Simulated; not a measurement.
# TlBr (CsCl type): Wannier functions and tight-binding models, part 2 of 3

Aim: build maximally localised Wannier functions for TlBr (CsCl type) from several sets of trial orbitals, and check spreads and centres, and how well the models interpolate the bands. Plan: PBE, anion s p, 4×4×4; PBE, anion s p, 6×6×6; PBE, anion p, 4×4×4; PBE, cation s and anion p, disentangled, 4×4×4; r2SCAN, anion s p, 4×4×4; r2SCAN, anion p, 4×4×4; r2SCAN, cation s and anion p, disentangled, 4×4×4; HSE06, anion s p, 4×4×4; HSE06, anion p, 4×4×4 (level, trial orbitals, Wannier mesh).

Plane waves, PAW; no spin-orbit coupling unless a run is so named. Earlier steps stand in the parts before.

**4. PBE, anion p, 4×4×4**

Contents of input.yaml:

```yaml
crystal:
  lattice:
    - [3.9949064284, 0.0, 0.0]
    - [0.0, 3.9949064284, 0.0]
    - [0.0, 0.0, 3.9949064284]
  atoms:
    - { symbol: Tl, position: [0.0, 0.0, 0.0] }
    - { symbol: Br, position: [0.5, 0.5, 0.5] }
kpoints:
  mp_grid: { grid: [6, 6, 6] }
  band_path:
    path:
      - [[0.0, 0.0, 0.0], [1.696861712433e-50, 0.5, 3.213975894737e-35], [0.5, 0.5, -4.017469868421e-35], [0.0, 0.0, 0.0], [0.5, 0.5, 0.5], [1.696861712433e-50, 0.5, 3.213975894737e-35]]
      - [[0.5, 0.5, 0.5], [0.5, 0.5, -4.017469868421e-35]]
    npoints: 10
hamiltonian:
  xc: pbe
scf:
  occupations: { method: fixed }
  n_extra_bands: 6
output:
  forces: false
  stress: false
  eigenvalues: true
  wannier:
    kmesh: [4, 4, 4]
    projections: [{ species: Br, l: p, shell: 4 }]
    minimise: true
    write_hr: true
    conv_tol: 1.0e-08
    max_iter: 3000
```

The run is started by

```console
$ dft run input.yaml --threads 4 --pin off --max-ram 3686MiB --backend cpu --events-out ev --progress --plain --runs-dir out
```

What it wrote:

```text
Warning: RAYON_NUM_THREADS=4 ignored (pool sized by the plan → 4); use --threads N
scf.n_extra_bands = 6 over 10 filled bands (N_el = 20.0): the run solves 16 bands
Engine: dft, aarch64-unknown-linux-gnu
Pseudopotentials: kind: paw
Pseudopotential: Tl, paw, valence charge 13, recommended cutoff 420 eV (normal), Tl.paw
Pseudopotential: Br, paw, valence charge 7, recommended cutoff 420 eV (normal), Br.paw
Functional definition: PBE
  parameter kappa = 0.804
  parameter beta = 0.06672455060314922
  exchange = pbe_x(kappa = kappa, mu = beta*pi^2/3)
  correlation = pbe_c(beta = beta)
Crystal: 2 atoms, lattice volume = 63.756 Å³
Basis set: ecut = 420 eV, 1237 PW (Γ)
Bands: 16, of which v1, the nominal top of the filled ones, is band 10 counted from 1 (9 counted from 0)
Symmetry: 48 space group operations
Space group: Pm-3m (ITA 221), of the structure as read, at distance tolerance 4.0e-5 Å
k-points: 20 of 216
Non-local potential: Tl, projectors of the file, l = 0: 2, l = 1: 2, l = 2: 2, l = 3: 1
Non-local potential: Br, projectors of the file, l = 0: 2, l = 1: 2, l = 2: 2
PAW form: soft (Blöchl's): semilocal exchange-correlation on the pseudo side does not see the compensation charge
PAW one-centre angular grid: Tl, 590 points (default); XC on 64 Gauss nodes
PAW one-centre angular grid: Br, 110 points (default); XC on 64 Gauss nodes
Initial density: superposition of atomic densities (neutral atoms: chi_scale 0, normalization atom), corrected by the library's trained network
Initial wavefunctions: pseudopotential atomic-orbital guess
Functional: x = pbe(κ = 0.804, μ = 0.2195149727645171), c = pbe(β = 0.06672455060314922)
SCF iter   1: F=—  HF=-14228.999063 eV  |F-HF|=—  |Δ(HF+E_count)|=         —  Δρ=5.66e-4  dr2=3.38e-4  ethr=1.77e-3  ⟨swp⟩=4.7  Hψ=1392  notcnv=0  defer=73
preconditioner: auto → Resta (q_TF=auto, 2.249 Å⁻¹)  ε∞=3.0  [insulator: Δε(μ)=1.880 eV  Ē_g=14.751 eV  n_scr=18 (ndim 8)  ℏωp=20.8 eV  f_vac=0.000  ε∞_Penn≈3.0]
SCF iter   2: F=—  HF=-14228.998446 eV  |F-HF|=—  |Δ(HF+E_count)|=   6.17e-4  Δρ=6.60e-4  dr2=5.97e-4  ethr=1.69e-6  ⟨swp⟩=3.0  Hψ=860  notcnv=0  defer=77
SCF iter   3: F=—  HF=-14228.998354 eV  |F-HF|=—  |Δ(HF+E_count)|=   9.23e-5  Δρ=4.52e-4  dr2=2.86e-4  ethr=1.69e-6  ⟨swp⟩=1.0  Hψ=286  notcnv=0  defer=75
SCF iter   4: F=—  HF=-14228.998299 eV  |F-HF|=—  |Δ(HF+E_count)|=   5.46e-5  Δρ=3.56e-4  dr2=1.69e-4  ethr=1.43e-6  ⟨swp⟩=1.0  Hψ=286  notcnv=0  defer=50
SCF iter   5: F=—  HF=-14228.998288 eV  |F-HF|=—  |Δ(HF+E_count)|=   1.17e-5  Δρ=7.56e-5  dr2=3.06e-6  ethr=8.43e-7  ⟨swp⟩=2.0  Hψ=432  notcnv=0  defer=56
SCF iter   6: F=—  HF=-14228.998297 eV  |F-HF|=—  |Δ(HF+E_count)|=   9.30e-6  Δρ=9.34e-5  dr2=1.22e-5  ethr=1.53e-8  ⟨swp⟩=2.0  Hψ=486  notcnv=0  defer=39
SCF iter   7: F=—  HF=-14228.998296 eV  |F-HF|=—  |Δ(HF+E_count)|=   1.52e-6  Δρ=6.94e-5  dr2=6.75e-6  ethr=1.53e-8  ⟨swp⟩=1.6  Hψ=320  notcnv=0  defer=39
SCF iter   8: F=—  HF=-14228.998295 eV  |F-HF|=—  |Δ(HF+E_count)|=   7.12e-7  Δρ=5.60e-5  dr2=4.38e-6  ethr=1.53e-8  ⟨swp⟩=1.0  Hψ=286  notcnv=0  defer=39
SCF iter   9: F=—  HF=-14228.998294 eV  |F-HF|=—  |Δ(HF+E_count)|=   8.84e-7  Δρ=3.27e-5  dr2=1.49e-6  ethr=1.53e-8  ⟨swp⟩=1.0  Hψ=286  notcnv=0  defer=39
SCF iter  10: F=-14228.998293 eV  HF=-14228.998293 eV  |F-HF|=1.46e-10  |Δ(HF+E_count)|=   4.41e-7  Δρ=9.44e-7  dr2=6.80e-10  ethr=5.00e-10  ⟨swp⟩=7.8  Hψ=1618  notcnv=0
SCF 1 converged in 10 iterations: F = -14228.998293 eV  dr2 = 6.80e-10
NSCF: frozen V_eff on 62 k-points
NSCF: frozen V_eff on 13 k-points
the Wannier pass solved 13 of the 64 points of its mesh, and has the states at the others by symmetry: states obtained by the crystal's operations at points that were solved too leave a residual of 2.27e-13 eV (read by the count's bands and the next), within 4.17e-6 eV
SCF converged after 10 iterations
Free energy (F): -14228.998293 eV
Harris-Foulkes:  -14228.998293 eV  (|F-HF|=1.46e-10)
Internal energy: -14228.998293 eV  (E = F + TS)
E sigma→0 (E₀):  -14228.998293 eV
Fermi energy:    5.004171 eV
--- Per-component energies (eV) ---
  E_band       = -43.911148
  E_kinetic    = 464.574694
  E_local      = -1229.422527  (includes V_loc(G=0)·N_el)
  E_nonlocal   = 388.104621
  E_hartree    = 429.603898
  E_xc         = -495.531522
  E_vxc        = -245.671251  (∫ρ·V_xc dr)
  E_paw        = -12408.537144  (= ΣΔE_a)
  E_vpaw       = -280.704165  (= ΣTr[D̂ρ^β])
  E_aug_tail   = 0.000032  (compensation charges beyond the density's cutoff)
  E_ewald      = -1377.790345
  E_smearing   = -0.000000  (= −TS)
  E_closure    = 0.000000  (closes the sum)
  Σ components = -14228.998293   (vs F -14228.998293, Δ=0.00e0)
--- Band table (eV; the first three rows and the last of 20) ---
  k-point 0: bands = ["-8.6692", "-5.0873", "-5.0873", "-4.9167", "-4.9167", "-4.9167", "0.3863", "3.7454", "3.7454", "3.7454", "12.0431", "12.0431", "12.1919", "12.1919", "12.1919", "16.0702"]
  k-point 1: bands = ["-8.6149", "-5.0849", "-5.0554", "-4.9314", "-4.9314", "-4.9155", "0.1681", "3.8575", "3.8575", "3.8958", "10.1971", "11.8310", "11.8310", "12.2154", "13.5208", "17.4385"]
  k-point 2: bands = ["-8.5011", "-5.0800", "-4.9935", "-4.9602", "-4.9602", "-4.9129", "-0.2572", "4.1004", "4.1004", "4.4313", "8.0552", "11.1210", "11.1210", "12.6804", "15.8345", "16.2236"]
  k-point 19: bands = ["-8.1506", "-5.0454", "-5.0454", "-5.0454", "-4.8641", "-4.8641", "2.2547", "3.1347", "3.1347", "3.1347", "7.1895", "7.1895", "7.1895", "17.7469", "17.7469", "17.7469"]
Wannier search: line search 1 of at most 3000: gauge-dependent spread (as the search counts it) 0.0491394 Å², largest recent change 1.4e-17 Å² and fall left 2.4e-22 Å² against conv_tol 1.0e-8 Å², 0 stops escaped
```

Wall time 2 s (4 threads of Arm Neoverse N1, shared host); peak memory 0.3 GiB.

wannier.win, as written (k points left out):

```
! dft wannier90 interface
! projections by site (counted from 0) and shell: 1 4P
! states of the run's bands (counted from 1): combinations of 7-10
! their least projectability: 0.8830
num_bands = 3
num_wann  = 3
num_iter  = 2000
conv_tol = 1e-8
conv_window = 5
guiding_centres = true
write_hr = true

begin unit_cell_cart
Ang
  3.9949064284  0.0  0.0
  0.0  3.9949064284  0.0
  0.0  0.0  3.9949064284
end unit_cell_cart

begin atoms_frac
Tl  0.0  0.0  0.0
Br  0.5  0.5  0.5
end atoms_frac

mp_grid = 4 4 4
```

wannier.win names the bands that the functions span: combinations of 7-10 (counted from 1; 10 are filled). Combinations are drawn from entangled bands, so such a model needn't follow any one band.

The head of wannier.spreads.toml:

```toml
omega_i_ang2 = 6.7119023742709665
omega_d_ang2 = 0.00000000000000000000018374659201266757
omega_od_ang2 = 0.0491394282927648
omega_total_ang2 = 6.7610418025637316
least_projectability = 0.8829745900516973
b_vectors_match_mmn = true
n_iter = 5
converged = true
rejected_fitted_steps = 0
```

The functions (centres in Å, on-site energies from the top of the filled bands):

```
n      x      y      z  spread (Å²)  on-site (eV)  nearest atoms  distance (Å)
1  1.997  1.997  1.997        2.254        -1.657            Br2          0.00
2  1.997  1.997  1.997        2.254        -1.657            Br2          0.00
3  1.997  1.997  1.997        2.254        -1.657            Br2          0.00
```

Interpolated bands at the corners of the path, eV from the top of the filled bands:

```
point     e1     e2     e3
    Γ  -1.26  -1.26  -1.26
    X  -3.23  -0.77  -0.77
    M  -2.86  -2.86  -0.69
    Γ  -1.26  -1.26  -1.26
    R  -1.87  -1.87  -1.87
    X  -3.23  -0.77  -0.77
    R  -1.87  -1.87  -1.87
    M  -2.86  -2.86  -0.69
```

Along the path each interpolated band stays within 2.32, 0.64, 0.57 eV of the nearest computed level, from the lowest band up.

Misses of an eV or more mean that the model does not follow those bands.

**5. PBE, cation s and anion p, disentangled, 4×4×4**

input.yaml, as its differences from that of step 4:

```diff
@@ -26,3 +26,3 @@
     kmesh: [4, 4, 4]
-    projections: [{ species: Br, l: p, shell: 4 }]
+    projections: [{ species: Tl, l: s, shell: 6 }, { species: Br, l: p, shell: 4 }]
     minimise: true
@@ -31 +31,2 @@
     max_iter: 3000
+    disentanglement: { window: [-5.0, 18.89], frozen_window: [3.0, 6.79] }
```

The run is started by

```console
$ dft run input.yaml --threads 4 --pin off --max-ram 3686MiB --backend cpu --events-out ev --progress --plain --runs-dir out
```

What it wrote:

```text
Warning: RAYON_NUM_THREADS=4 ignored (pool sized by the plan → 4); use --threads N
scf.n_extra_bands = 6 over 10 filled bands (N_el = 20.0): the run solves 16 bands
[... 9 set-up lines as earlier in the session ...]
Crystal: 2 atoms, lattice volume = 63.756 Å³
Basis set: ecut = 420 eV, 1237 PW (Γ)
Bands: 16, of which v1, the nominal top of the filled ones, is band 10 counted from 1 (9 counted from 0)
[... 2 set-up lines as earlier in the session ...]
k-points: 20 of 216
[... 8 set-up lines as earlier in the session ...]
SCF iter   1: F=—  HF=-14228.999063 eV  |F-HF|=—  |Δ(HF+E_count)|=         —  Δρ=5.66e-4  dr2=3.38e-4  ethr=1.77e-3  ⟨swp⟩=4.7  Hψ=1392  notcnv=0  defer=73
preconditioner: auto → Resta (q_TF=auto, 2.249 Å⁻¹)  ε∞=3.0  [insulator: Δε(μ)=1.880 eV  Ē_g=14.751 eV  n_scr=18 (ndim 8)  ℏωp=20.8 eV  f_vac=0.000  ε∞_Penn≈3.0]
SCF iter   2: F=—  HF=-14228.998446 eV  |F-HF|=—  |Δ(HF+E_count)|=   6.17e-4  Δρ=6.60e-4  dr2=5.97e-4  ethr=1.69e-6  ⟨swp⟩=3.0  Hψ=860  notcnv=0  defer=77
SCF iter   3: F=—  HF=-14228.998354 eV  |F-HF|=—  |Δ(HF+E_count)|=   9.23e-5  Δρ=4.52e-4  dr2=2.86e-4  ethr=1.69e-6  ⟨swp⟩=1.0  Hψ=286  notcnv=0  defer=75
SCF iter   4: F=—  HF=-14228.998299 eV  |F-HF|=—  |Δ(HF+E_count)|=   5.46e-5  Δρ=3.56e-4  dr2=1.69e-4  ethr=1.43e-6  ⟨swp⟩=1.0  Hψ=286  notcnv=0  defer=50
SCF iter   5: F=—  HF=-14228.998288 eV  |F-HF|=—  |Δ(HF+E_count)|=   1.17e-5  Δρ=7.56e-5  dr2=3.06e-6  ethr=8.43e-7  ⟨swp⟩=2.0  Hψ=432  notcnv=0  defer=56
SCF iter   6: F=—  HF=-14228.998297 eV  |F-HF|=—  |Δ(HF+E_count)|=   9.30e-6  Δρ=9.34e-5  dr2=1.22e-5  ethr=1.53e-8  ⟨swp⟩=2.0  Hψ=486  notcnv=0  defer=39
SCF iter   7: F=—  HF=-14228.998296 eV  |F-HF|=—  |Δ(HF+E_count)|=   1.52e-6  Δρ=6.94e-5  dr2=6.75e-6  ethr=1.53e-8  ⟨swp⟩=1.6  Hψ=320  notcnv=0  defer=39
SCF iter   8: F=—  HF=-14228.998295 eV  |F-HF|=—  |Δ(HF+E_count)|=   7.12e-7  Δρ=5.60e-5  dr2=4.38e-6  ethr=1.53e-8  ⟨swp⟩=1.0  Hψ=286  notcnv=0  defer=39
SCF iter   9: F=—  HF=-14228.998294 eV  |F-HF|=—  |Δ(HF+E_count)|=   8.84e-7  Δρ=3.27e-5  dr2=1.49e-6  ethr=1.53e-8  ⟨swp⟩=1.0  Hψ=286  notcnv=0  defer=39
SCF iter  10: F=-14228.998293 eV  HF=-14228.998293 eV  |F-HF|=1.46e-10  |Δ(HF+E_count)|=   4.41e-7  Δρ=9.44e-7  dr2=6.80e-10  ethr=5.00e-10  ⟨swp⟩=7.8  Hψ=1618  notcnv=0
SCF 1 converged in 10 iterations: F = -14228.998293 eV  dr2 = 6.80e-10
NSCF: frozen V_eff on 62 k-points
NSCF: frozen V_eff on 13 k-points
the Wannier pass solved 13 of the 64 points of its mesh, and has the states at the others by symmetry: states obtained by the crystal's operations at points that were solved too leave a residual of 2.55e-13 eV (read by the count's bands and the next), within 4.17e-6 eV
NSCF: frozen V_eff on 13 k-points
the Wannier pass solved 13 of the 64 points of its mesh, and has the states at the others by symmetry: states obtained by the crystal's operations at points that were solved too leave a residual of 1.33e-13 eV (read by the count's bands and the next), within 4.17e-6 eV
NSCF: frozen V_eff on 13 k-points
the Wannier pass solved 13 of the 64 points of its mesh, and has the states at the others by symmetry: states obtained by the crystal's operations at points that were solved too leave a residual of 4.41e-13 eV (read by the count's bands and the next), within 4.17e-6 eV
SCF converged after 10 iterations
Free energy (F): -14228.998293 eV
Harris-Foulkes:  -14228.998293 eV  (|F-HF|=1.46e-10)
Internal energy: -14228.998293 eV  (E = F + TS)
E sigma→0 (E₀):  -14228.998293 eV
Fermi energy:    5.004171 eV
--- Per-component energies (eV) ---
  E_band       = -43.911148
  E_kinetic    = 464.574694
  E_local      = -1229.422527  (includes V_loc(G=0)·N_el)
  E_nonlocal   = 388.104621
  E_hartree    = 429.603898
  E_xc         = -495.531522
  E_vxc        = -245.671251  (∫ρ·V_xc dr)
  E_paw        = -12408.537144  (= ΣΔE_a)
  E_vpaw       = -280.704165  (= ΣTr[D̂ρ^β])
  E_aug_tail   = 0.000032  (compensation charges beyond the density's cutoff)
  E_ewald      = -1377.790345
  E_smearing   = -0.000000  (= −TS)
  E_closure    = 0.000000  (closes the sum)
  Σ components = -14228.998293   (vs F -14228.998293, Δ=0.00e0)
--- Band table (eV; the first three rows and the last of 20) ---
  k-point 0: bands = ["-8.6692", "-5.0873", "-5.0873", "-4.9167", "-4.9167", "-4.9167", "0.3863", "3.7454", "3.7454", "3.7454", "12.0431", "12.0431", "12.1919", "12.1919", "12.1919", "16.0702"]
  k-point 1: bands = ["-8.6149", "-5.0849", "-5.0554", "-4.9314", "-4.9314", "-4.9155", "0.1681", "3.8575", "3.8575", "3.8958", "10.1971", "11.8310", "11.8310", "12.2154", "13.5208", "17.4385"]
  k-point 2: bands = ["-8.5011", "-5.0800", "-4.9935", "-4.9602", "-4.9602", "-4.9129", "-0.2572", "4.1004", "4.1004", "4.4313", "8.0552", "11.1210", "11.1210", "12.6804", "15.8345", "16.2236"]
  k-point 19: bands = ["-8.1506", "-5.0454", "-5.0454", "-5.0454", "-4.8641", "-4.8641", "2.2547", "3.1347", "3.1347", "3.1347", "7.1895", "7.1895", "7.1895", "17.7469", "17.7469", "17.7469"]
Wannier search: line search 1 of at most 3000: gauge-dependent spread (as the search counts it) 0.0934701 Å², largest recent change 5.9e-2 Å² and fall left 4.5e-5 Å² against conv_tol 1.0e-8 Å², 0 stops escaped
WARN: <dir> by an estimate from the overlaps, the levels of the selected subspace lie 0.050 eV from the frozen bands on average, midway between mesh points. Up to 0.02 eV counts as a good interpolation. More projections, another frozen window or a finer output.wannier.kmesh can bring them closer
```

Wall time 3.7 s (4 threads of Arm Neoverse N1, shared host); peak memory 0.3 GiB.

wannier.win, as written (k points left out):

```
! dft wannier90 interface
! projections by site (counted from 0) and shell: 0 6S, 1 4P
! states of the run's bands (counted from 1): 1-20
num_bands = 20
num_wann  = 4
num_iter  = 2000
conv_tol = 1e-8
conv_window = 5
dis_win_min = -5.0
dis_win_max = 18.89
dis_froz_min = 3.0
dis_froz_max = 6.79
dis_num_iter = 10000
guiding_centres = true
write_hr = true

begin unit_cell_cart
Ang
  3.9949064284  0.0  0.0
  0.0  3.9949064284  0.0
  0.0  0.0  3.9949064284
end unit_cell_cart

begin atoms_frac
Tl  0.0  0.0  0.0
Br  0.5  0.5  0.5
end atoms_frac

mp_grid = 4 4 4
```

The windows are typed on the program's own energy scale, on which the last band filled by count tops at 5.00 eV.

The head of wannier.spreads.toml:

```toml
omega_i_ang2 = 7.78748555831865
omega_d_ang2 = 0.000000000000000000000000003112503211584971
omega_od_ang2 = 0.09342966190330768
omega_total_ang2 = 7.880915220221958
least_projectability = 0.791403279590868
b_vectors_match_mmn = true
n_iter = 8
converged = true
rejected_fitted_steps = 0
dis_converged = true
dis_n_iter = 68
dis_n_moved = 0
dis_level_miss = 0.04953287200843742
```

The functions (centres in Å, on-site energies from the top of the filled bands):

```
n      x      y      z  spread (Å²)  on-site (eV)  nearest atoms  distance (Å)
1  0.000  0.000  0.000        1.891        -3.331            Tl1          0.00
2  1.997  1.997  1.997        1.997        -1.680            Br2          0.00
3  1.997  1.997  1.997        1.997        -1.680            Br2          0.00
4  1.997  1.997  1.997        1.997        -1.680            Br2          0.00
```

The largest hoppings ⟨m, 0|H|n, R⟩, one of each Hermitian pair (signs follow the phases of the functions):

```
m  n      R  distance (Å)  t (eV)
3  3  1 0 0          3.99   0.369
4  4  0 1 0          3.99   0.369
2  2  0 0 1          3.99   0.369
3  1  1 1 1          3.46  -0.313
1  3  0 0 0          3.46   0.313
3  1  0 1 0          3.46   0.313
3  1  1 0 1          3.46  -0.313
2  1  1 1 0          3.46   0.313
```

Interpolated bands at the corners of the path, eV from the top of the filled bands:

```
point     e1     e2     e3     e4
    Γ  -4.22  -1.26  -1.26  -1.26
    X  -5.24  -0.77  -0.77   0.00
    M  -3.57  -2.63  -2.63  -0.69
    Γ  -4.22  -1.26  -1.26  -1.26
    R  -2.75  -1.87  -1.87  -1.87
    X  -5.24  -0.77  -0.77   0.00
    R  -2.75  -1.87  -1.87  -1.87
    M  -3.57  -2.63  -2.63  -0.69
```

Along the path each interpolated band stays within 0.51, 0.23, 0.23, 0.08 eV of the nearest computed level, from the lowest band up; bands outside the frozen window needn't match, and between the mesh's points a coarse mesh lets the others stray too.

[end of part 2 of 3]
